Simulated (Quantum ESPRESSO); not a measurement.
**CoO: which magnetic order is lowest**

A self-consistent run ends on one state, which hangs on the start. Several orders of CoO are started in Quantum ESPRESSO and their energies compared.

Main program and level: Quantum ESPRESSO 7.5; LDA; plane waves with GBRV 1.5 LDA potentials, no spin-orbit coupling.

### 1. Set-up

It takes space group R-3m (No. 166, trigonal). Conventional cell: a = 3.011 Å, b = 3.011 Å, c = 7.320 Å, α = 90.00°, β = 90.00°, γ = 120.00°. Nearest to Co lie 6 O at 2.12 Å. O has 6 Co at 2.12 Å nearest. Farther neighbours and most contacts between anions are not listed.

The cell comes from Materials Project 2023-11-01, a database of computed structures, and need not be the stable phase.

The settings of this session are cheaper than careful work needs (see the inputs), so it shows what such settings give, not the properties of the crystal.

### 2. Run 1 (ferro +)

The signs are those of the starting moments on the seeded atoms, the atoms that are given a moment.

ASE passes magmoms on as starting_magnetization. pw.x reads values of 1 or more as Bohr magnetons; where all are smaller, it reads them as fractions of the valence charge.

Contents of pw.py:

```python
from ase import Atoms
from ase.calculators.espresso import Espresso, EspressoProfile

atoms = Atoms(['Co', 'O'],
    cell=[[1.50546954, 0.86918325, 2.43992691],
         [-1.50546954, 0.86918325, 2.43992691],
         [0.0, -1.73836649, 2.43992691]],
    scaled_positions=[[0.0, 0.0, 0.0],
         [0.5, 0.5, 0.5]],
    pbc=True,
    magmoms=[3.0, 0.0])
input_data = {
    'control': {'calculation': 'scf', 'prefix': 'pwscf', 'outdir': './tmp', 'disk_io': 'nowf'},
    'system': {'ecutwfc': 40.0, 'nbnd': 20, 'occupations': 'smearing', 'smearing': 'fd', 'degauss': 0.01469973, 'nspin': 2},
    'electrons': {'conv_thr': 4e-09, 'electron_maxstep': 150, 'mixing_beta': 0.3},
}
atoms.calc = Espresso(
    profile=EspressoProfile(command='mpirun -n 2 pw.x -nk 2', pseudo_dir='pseudo'),
    pseudopotentials={'Co': 'co_lda_v1.2.uspp.F.UPF', 'O': 'o_lda_v1.2.uspp.F.UPF'},
    input_data=input_data,
    kpts=(8, 8, 8),
    koffset=(0, 0, 0))
atoms.get_potential_energy()
energy = atoms.calc.results['free_energy']
print(f'free energy: {energy:.6f} eV')
print('site moments (muB):', atoms.get_magnetic_moments().round(3))
```

Contents of espresso.pwi:

```
&CONTROL
   calculation      = 'scf'
   outdir           = './tmp'
   prefix           = 'pwscf'
   disk_io          = 'nowf'
   pseudo_dir       = 'pseudo'
/
&SYSTEM
   nbnd             = 20
   ecutwfc          = 40.0
   occupations      = 'smearing'
   degauss          = 0.01469973
   smearing         = 'fd'
   nspin            = 2
   starting_magnetization(1) = 3.0
   starting_magnetization(2) = 0.0
   ntyp             = 2
   nat              = 2
   ibrav            = 0
/
&ELECTRONS
   electron_maxstep = 150
   conv_thr         = 4e-09
   mixing_beta      = 0.3
/
&IONS
/
&CELL
/
&FCP
/
&RISM
/
ATOMIC_SPECIES
Co  58.933194 co_lda_v1.2.uspp.F.UPF
O  15.999 o_lda_v1.2.uspp.F.UPF

K_POINTS automatic
8 8 8  0 0 0

CELL_PARAMETERS angstrom
1.50546954000000 0.86918325000000 2.43992691000000
-1.50546954000000 0.86918325000000 2.43992691000000
0.00000000000000 -1.73836649000000 2.43992691000000

ATOMIC_POSITIONS angstrom
Co  0.0000000000 0.0000000000 0.0000000000  
O  0.0000000000 0.0000000050 3.6598903650
```

Started as:

```bash
OMP_NUM_THREADS=1 python3 pw.py > pw.log
```

Output:

```text
free energy: -4497.507510 eV
site moments (muB): [2.339 0.298]

--- espresso.pwo ---
Program PWSCF v.7.5 starts

Warning: card &CELL ignored
Warning: card &FCP ignored
Warning: card &RISM ignored

     Message from routine setup:
     using ibrav=0 with symmetry is DISCOURAGED, use correct ibrav instead

     K-points division:     npool     =       2
     Subspace diagonalization in iterative solution of the eigenvalue problem:

     G-vector sticks info
     --------------------
     sticks:   dense  smooth     PW     G-vecs:    dense   smooth      PW
     Sum         361     361    121                 4453     4453     929

     Using Slab Decomposition

     bravais-lattice index     =            0
     lattice parameter (alat)  =       5.6613  a.u.
     unit-cell volume          =     129.2730 (a.u.)^3
     number of atoms/cell      =            2
     number of atomic types    =            2
     number of electrons       =        23.00
     number of Kohn-Sham states=           20
     kinetic-energy cutoff     =      40.0000  Ry
     charge density cutoff     =     160.0000  Ry
     scf convergence threshold =      4.0E-09
     mixing beta               =       0.3000
     number of iterations used =            8  plain     mixing
     Exchange-correlation= SLA  PZ   NOGX NOGC
                           (   1   1   0   0   0   0   0)

     celldm(1)=   5.661350  celldm(2)=   0.000000  celldm(3)=   0.000000
     celldm(4)=   0.000000  celldm(5)=   0.000000  celldm(6)=   0.000000

     crystal axes: (cart. coord. in units of alat)
               a(1) = (   0.502517   0.290128   0.814434 )
               a(2) = (  -0.502517   0.290128   0.814434 )
               a(3) = (   0.000000  -0.580257   0.814434 )

     reciprocal axes: (cart. coord. in units 2 pi/alat)
               b(1) = (  0.994991  0.574458  0.409282 )
               b(2) = ( -0.994991  0.574458  0.409282 )
               b(3) = (  0.000000 -1.148917  0.409282 )

     PseudoPot. # 1 for Co read from file:
     co_lda_v1.2.uspp.F.UPF
     Pseudo is Ultrasoft + core correction, Zval = 17.0
     Generated by new atomic code, or converted to UPF format
     Using radial grid of  863 points,  6 beta functions with:
                l(1) =   0
                l(2) =   0
                l(3) =   1
                l(4) =   1
                l(5) =   2
                l(6) =   2
     Q(r) pseudized with  8 coefficients,  rinner =    1.200   1.200   1.200
                                                       1.200   1.200

     PseudoPot. # 2 for O  read from file:
     o_lda_v1.2.uspp.F.UPF
     Pseudo is Ultrasoft + core correction, Zval =  6.0
     Generated by new atomic code, or converted to UPF format
     Using radial grid of  737 points,  5 beta functions with:
                l(1) =   0
                l(2) =   0
                l(3) =   1
                l(4) =   1
                l(5) =   2
     Q(r) pseudized with  8 coefficients,  rinner =    0.900   0.900   0.900
                                                       0.900   0.900

     atomic species   valence    mass     pseudopotential
     Co               17.00    58.93319     Co( 1.00)
     O                 6.00    15.99900     O ( 1.00)

     Starting magnetic structure
     atomic species   magnetization
     Co              0.176
     O               0.000

     12 Sym. Ops., with inversion, found

   Cartesian axes

     site n.     atom                  positions (alat units)
         1        Co     tau(   1) = (   0.0000000   0.0000000   0.0000000  )
         2        O      tau(   2) = (   0.0000000   0.0000000   1.2216504  )

     number of k points=    65  Fermi-Dirac smearing, width (Ry)=  0.0147
                       cart. coord. in units 2pi/alat
        k(    1) = (   0.0000000   0.0000000   0.0000000), wk =   0.0019531
        k(    2) = (   0.0000000  -0.1436146   0.0511603), wk =   0.0117188
        k(    3) = (   0.0000000  -0.2872292   0.1023206), wk =   0.0117188
        k(    4) = (   0.0000000  -0.4308438   0.1534809), wk =   0.0117188
        k(    5) = (   0.0000000   0.5744583  -0.2046412), wk =   0.0058594
        [... 60 further k-points ...]

     Dense  grid:     4453 G-vectors     FFT dimensions: (  24,  24,  24)

     Check: negative core charge=   -0.000048
     Generating pointlists ...
     new r_m :   0.2924 (alat units)  1.6555 (a.u.) for type    1
     new r_m :   0.2924 (alat units)  1.6555 (a.u.) for type    2

     Initial potential from superposition of free atoms

     starting charge      22.0000, renormalised to      23.0000
     Starting wfcs are   17 randomized atomic wfcs +    3 random wfcs

     Self-consistent Calculation

     iteration #  1     ecut=    40.00 Ry     beta= 0.30
     Davidson diagonalization with overlap
     ethr =  1.00E-02,  avg # of iterations =  5.1

     total energy              =    -328.29790857 Ry
     estimated scf accuracy    <       7.06787196 Ry

     total magnetization       =     2.90 Bohr mag/cell
     absolute magnetization    =     2.95 Bohr mag/cell

     iteration #  2     ecut=    40.00 Ry     beta= 0.30
     Davidson diagonalization with overlap
     ethr =  1.00E-02,  avg # of iterations =  2.1

     total energy              =    -329.42757924 Ry
     estimated scf accuracy    <       8.51399868 Ry

     total magnetization       =     0.35 Bohr mag/cell
     absolute magnetization    =     0.41 Bohr mag/cell

     iteration #  3     ecut=    40.00 Ry     beta= 0.30
     Davidson diagonalization with overlap
     ethr =  1.00E-02,  avg # of iterations =  1.6

     total energy              =    -330.55531050 Ry
     estimated scf accuracy    <       0.18130654 Ry

     total magnetization       =     2.91 Bohr mag/cell
     absolute magnetization    =     2.91 Bohr mag/cell

     [... further iterations left out ...]

     iteration # 11     ecut=    40.00 Ry     beta= 0.30
     Davidson diagonalization with overlap
     ethr =  7.17E-08,  avg # of iterations =  1.0

     total energy              =    -330.56073365 Ry
     estimated scf accuracy    <       0.00000378 Ry

     total magnetization       =     2.74 Bohr mag/cell
     absolute magnetization    =     2.76 Bohr mag/cell

     iteration # 12     ecut=    40.00 Ry     beta= 0.30
     Davidson diagonalization with overlap
     ethr =  1.64E-08,  avg # of iterations =  1.0

     total energy              =    -330.56073378 Ry
     estimated scf accuracy    <       0.00000062 Ry

     total magnetization       =     2.74 Bohr mag/cell
     absolute magnetization    =     2.76 Bohr mag/cell

     iteration # 13     ecut=    40.00 Ry     beta= 0.30
     Davidson diagonalization with overlap
     ethr =  2.71E-09,  avg # of iterations =  1.0

     total energy              =    -330.56073384 Ry
     estimated scf accuracy    <       0.00000004 Ry

     total magnetization       =     2.74 Bohr mag/cell
     absolute magnetization    =     2.76 Bohr mag/cell

     iteration # 14     ecut=    40.00 Ry     beta= 0.30
     Davidson diagonalization with overlap
     ethr =  1.74E-10,  avg # of iterations =  1.9

     Magnetic moment per site  (integrated on atomic sphere of radius R)
     atom   1 (R=0.292)  charge= 14.6189  magn=  2.3388
     atom   2 (R=0.292)  charge=  5.7079  magn=  0.2983

     End of self-consistent calculation

     Number of k-points >= 100: set verbosity='high' to print the bands.

     the Fermi energy is    13.6809 ev

!    total energy              =    -330.56073385 Ry
     estimated scf accuracy    <          1.3E-09 Ry
     smearing contrib. (-TS)   =      -0.02763293 Ry
     internal energy E=F+TS    =    -330.53310092 Ry

     The total energy is F=E-TS. E is the sum of the following terms:
     one-electron contribution =    -181.96485812 Ry
     hartree contribution      =     104.17337387 Ry
     xc contribution           =     -39.39825723 Ry
     ewald contribution        =    -213.34335944 Ry

     total magnetization       =     2.74 Bohr mag/cell
     absolute magnetization    =     2.76 Bohr mag/cell

     convergence has been achieved in  14 iterations

=------------------------------------------------------------------------------=
   JOB DONE.
=------------------------------------------------------------------------------=
```

Elapsed: 13 s, on 2 MPI ranks of Arm Neoverse V2, shared host; peak memory 0.22 GiB.

Spin moment in the atom's sphere by atom:

```tsv
atom	spin moment in the atom's sphere (μB)
Co1	2.34
O2	0.30
```

Read from the output:

- smearing term TS: 0.3760 eV
- magnetization: 2.745 μB
- absolute magnetization: 2.757 μB
- final state: ferromagnetic

### 3. Start 2: antiferro q=(1/2,1/2,1/2) +−

The cell is doubled to 4 atoms to hold this order. The wavevector q is in fractions of the reciprocal vectors of the crystal's primitive cell, as the cells of these inputs are built from it; moments change sign between cells as cos(2π q·R).

Contents of pw.py:

```python
from ase import Atoms
from ase.calculators.espresso import Espresso, EspressoProfile

atoms = Atoms(['Co', 'Co', 'O', 'O'],
    cell=[[3.01093909, 1.73836649, 4.87985381],
         [0.0, 1.73836649, 4.87985381],
         [1.50546954, -0.86918325, 4.87985381]],
    scaled_positions=[[0.0, 0.0, 0.0],
         [0.5, 0.0, 0.0],
         [0.75, 0.5, 0.5],
         [0.25, 0.5, 0.5]],
    pbc=True,
    magmoms=[3.0, -3.0, 0.0, 0.0])
input_data = {
    'control': {'calculation': 'scf', 'prefix': 'pwscf', 'outdir': './tmp', 'disk_io': 'nowf'},
    'system': {'ecutwfc': 40.0, 'nbnd': 32, 'occupations': 'smearing', 'smearing': 'fd', 'degauss': 0.01469973, 'nspin': 2},
    'electrons': {'conv_thr': 8e-09, 'electron_maxstep': 150, 'mixing_beta': 0.3},
}
atoms.calc = Espresso(
    profile=EspressoProfile(command='mpirun -n 2 pw.x -nk 2', pseudo_dir='pseudo'),
    pseudopotentials={'Co': 'co_lda_v1.2.uspp.F.UPF', 'O': 'o_lda_v1.2.uspp.F.UPF'},
    input_data=input_data,
    kpts=(4, 8, 8),
    koffset=(0, 0, 0))
atoms.get_potential_energy()
energy = atoms.calc.results['free_energy']
print(f'free energy: {energy:.6f} eV')
print('site moments (muB):', atoms.get_magnetic_moments().round(3))
```

Contents of espresso.pwi:

```
&CONTROL
   calculation      = 'scf'
   outdir           = './tmp'
   prefix           = 'pwscf'
   disk_io          = 'nowf'
   pseudo_dir       = 'pseudo'
/
&SYSTEM
   nbnd             = 32
   ecutwfc          = 40.0
   occupations      = 'smearing'
   degauss          = 0.01469973
   smearing         = 'fd'
   nspin            = 2
   starting_magnetization(1) = 3.0
   starting_magnetization(2) = -3.0
   starting_magnetization(3) = 0.0
   ntyp             = 3
   nat              = 4
   ibrav            = 0
/
&ELECTRONS
   electron_maxstep = 150
   conv_thr         = 8e-09
   mixing_beta      = 0.3
/
&IONS
/
&CELL
/
&FCP
/
&RISM
/
ATOMIC_SPECIES
Co  58.933194 co_lda_v1.2.uspp.F.UPF
Co1 58.933194 co_lda_v1.2.uspp.F.UPF
O  15.999 o_lda_v1.2.uspp.F.UPF

K_POINTS automatic
4 8 8  0 0 0

CELL_PARAMETERS angstrom
3.01093909000000 1.73836649000000 4.87985381000000
0.00000000000000 1.73836649000000 4.87985381000000
1.50546954000000 -0.86918325000000 4.87985381000000

ATOMIC_POSITIONS angstrom
Co  0.0000000000 0.0000000000 0.0000000000  
Co1 1.5054695450 0.8691832450 2.4399269050  
O  3.0109390875 1.7383664875 8.5397441675  
O  1.5054695425 0.8691832425 6.0998172625
```

Started as:

```bash
OMP_NUM_THREADS=1 python3 pw.py > pw.log
```

Output:

```text
[banner, memory and clock lines left out]
free energy: -8995.242510 eV
site moments (muB): [ 2.281 -2.281  0.     0.   ]

--- espresso.pwo ---
Program PWSCF v.7.5 starts

Warning: card &CELL ignored
Warning: card &FCP ignored
Warning: card &RISM ignored

     Message from routine setup:
     using ibrav=0 with symmetry is DISCOURAGED, use correct ibrav instead

     bravais-lattice index     =            0
     lattice parameter (alat)  =      11.3227  a.u.
     unit-cell volume          =     258.5461 (a.u.)^3
     number of atoms/cell      =            4
     number of atomic types    =            3
     number of electrons       =        46.00
     number of Kohn-Sham states=           32
     kinetic-energy cutoff     =      40.0000  Ry
     charge density cutoff     =     160.0000  Ry
     scf convergence threshold =      8.0E-09
     mixing beta               =       0.3000
     number of iterations used =            8  plain     mixing
     Exchange-correlation= SLA  PZ   NOGX NOGC
                           (   1   1   0   0   0   0   0)

     celldm(1)=  11.322700  celldm(2)=   0.000000  celldm(3)=   0.000000
     celldm(4)=   0.000000  celldm(5)=   0.000000  celldm(6)=   0.000000

     crystal axes: (cart. coord. in units of alat)
               a(1) = (   0.502517   0.290128   0.814434 )
               a(2) = (   0.000000   0.290128   0.814434 )
               a(3) = (   0.251259  -0.145064   0.814434 )

     reciprocal axes: (cart. coord. in units 2 pi/alat)
               b(1) = (  1.989982  1.148917 -0.409282 )
               b(2) = ( -1.989982  1.148917  0.818565 )
               b(3) = (  0.000000 -2.297833  0.818565 )

     PseudoPot. # 1 for Co read from file:
     co_lda_v1.2.uspp.F.UPF
     Pseudo is Ultrasoft + core correction, Zval = 17.0

     PseudoPot. # 2 for Co read from file:
     co_lda_v1.2.uspp.F.UPF
     Pseudo is Ultrasoft + core correction, Zval = 17.0

     PseudoPot. # 3 for O  read from file:
     o_lda_v1.2.uspp.F.UPF
     Pseudo is Ultrasoft + core correction, Zval =  6.0

     atomic species   valence    mass     pseudopotential
     Co               17.00    58.93319     Co( 1.00)
     Co1              17.00    58.93319     Co( 1.00)
     O                 6.00    15.99900     O ( 1.00)

     Starting magnetic structure
     atomic species   magnetization
     Co              0.176
     Co1            -0.176
     O               0.000

     12 Sym. Ops., with inversion, found

   Cartesian axes

     site n.     atom                  positions (alat units)
         1        Co     tau(   1) = (   0.0000000   0.0000000   0.0000000  )
         2        Co1    tau(   2) = (   0.2512585   0.1450642   0.4072168  )
         3        O      tau(   3) = (   0.5025171   0.2901284   1.4252588  )
         4        O      tau(   4) = (   0.2512585   0.1450642   1.0180420  )

     number of k points=    35  Fermi-Dirac smearing, width (Ry)=  0.0147
                       cart. coord. in units 2pi/alat
        k(    1) = (   0.0000000   0.0000000   0.0000000), wk =   0.0039062
        k(    2) = (   0.0000000  -0.2872292   0.1023206), wk =   0.0234375
        k(    3) = (   0.0000000  -0.5744583   0.2046412), wk =   0.0234375
        k(    4) = (   0.0000000  -0.8616875   0.3069618), wk =   0.0234375
        k(    5) = (   0.0000000   1.1489167  -0.4092824), wk =   0.0117188
        [... 30 further k-points ...]

     Dense  grid:     8899 G-vectors     FFT dimensions: (  45,  40,  40)

     Check: negative core charge=   -0.000048
     Generating pointlists ...
     new r_m :   0.1462 (alat units)  1.6555 (a.u.) for type    1
     new r_m :   0.1462 (alat units)  1.6555 (a.u.) for type    2
     new r_m :   0.1462 (alat units)  1.6555 (a.u.) for type    3

     Initial potential from superposition of free atoms

     starting charge      44.0000, renormalised to      46.0000
     Starting wfcs are   34 randomized atomic wfcs

     Self-consistent Calculation

     iteration #  1     ecut=    40.00 Ry     beta= 0.30
     Davidson diagonalization with overlap
     ethr =  1.00E-02,  avg # of iterations =  2.9

     total energy              =    -656.89293758 Ry
     estimated scf accuracy    <      13.44757841 Ry

     total magnetization       =     0.00 Bohr mag/cell
     absolute magnetization    =     5.90 Bohr mag/cell

     iteration #  2     ecut=    40.00 Ry     beta= 0.30
     Davidson diagonalization with overlap
     ethr =  1.00E-02,  avg # of iterations =  2.8

     total energy              =    -659.02218833 Ry
     estimated scf accuracy    <      15.45159922 Ry

     total magnetization       =    -0.00 Bohr mag/cell
     absolute magnetization    =     0.97 Bohr mag/cell

     [... further iterations left out ...]

     iteration # 13     ecut=    40.00 Ry     beta= 0.30
     Davidson diagonalization with overlap
     ethr =  2.74E-09,  avg # of iterations =  2.0

     total energy              =    -661.13818796 Ry
     estimated scf accuracy    <       0.00000001 Ry

     total magnetization       =     0.00 Bohr mag/cell
     absolute magnetization    =     4.88 Bohr mag/cell

     iteration # 14     ecut=    40.00 Ry     beta= 0.30
     Davidson diagonalization with overlap
     ethr =  2.98E-11,  avg # of iterations =  2.0

     Magnetic moment per site  (integrated on atomic sphere of radius R)
     atom   1 (R=0.146)  charge= 14.6276  magn=  2.2813
     atom   2 (R=0.146)  charge= 14.6271  magn= -2.2813
     atom   3 (R=0.146)  charge=  5.7022  magn=  0.0000
     atom   4 (R=0.146)  charge=  5.7022  magn=  0.0000

     End of self-consistent calculation

     [... lines left out ...]
     the Fermi energy is    13.6625 ev

!    total energy              =    -661.13818796 Ry
     estimated scf accuracy    <          8.8E-10 Ry
     smearing contrib. (-TS)   =      -0.04705769 Ry
     internal energy E=F+TS    =    -661.09113027 Ry

     The total energy is F=E-TS. E is the sum of the following terms:
     one-electron contribution =    -364.07613320 Ry
     hartree contribution      =     208.45647222 Ry
     xc contribution           =     -78.78475065 Ry
     ewald contribution        =    -426.68671864 Ry

     total magnetization       =    -0.00 Bohr mag/cell
     absolute magnetization    =     4.88 Bohr mag/cell

     convergence has been achieved in  14 iterations
```

Elapsed: 49 s, on 2 MPI ranks; peak memory 0.27 GiB.

Spin moment in the atom's sphere by atom:

```tsv
atom	spin moment in the atom's sphere (μB)
Co1	2.28
Co2	-2.28
O3	0.00
O4	0.00
```

This step gave:

* smearing term TS: 0.6403 eV
* magnetization: 0 μB
* absolute magnetization: 4.881 μB
* final state: antiferromagnetic

(Continued in part 2 of 2.)

[Logs and program files are shortened in this print: banners, set-up blocks, solver, clock and traceback lines can be left out without a mark of their own.]

[Logs are printed without paths, hosts, clocks, repeated set-up lines and the standing remarks that a program may print on its own settings, such as how far it seeks lower states.]

[Hosts, paths, dates, database ids (printed as entryN), source tags and the programs' standing remarks are cut or masked in the printed files.]

[Where a cell is said to come from a database of computed structures, the database is the Materials Project.]
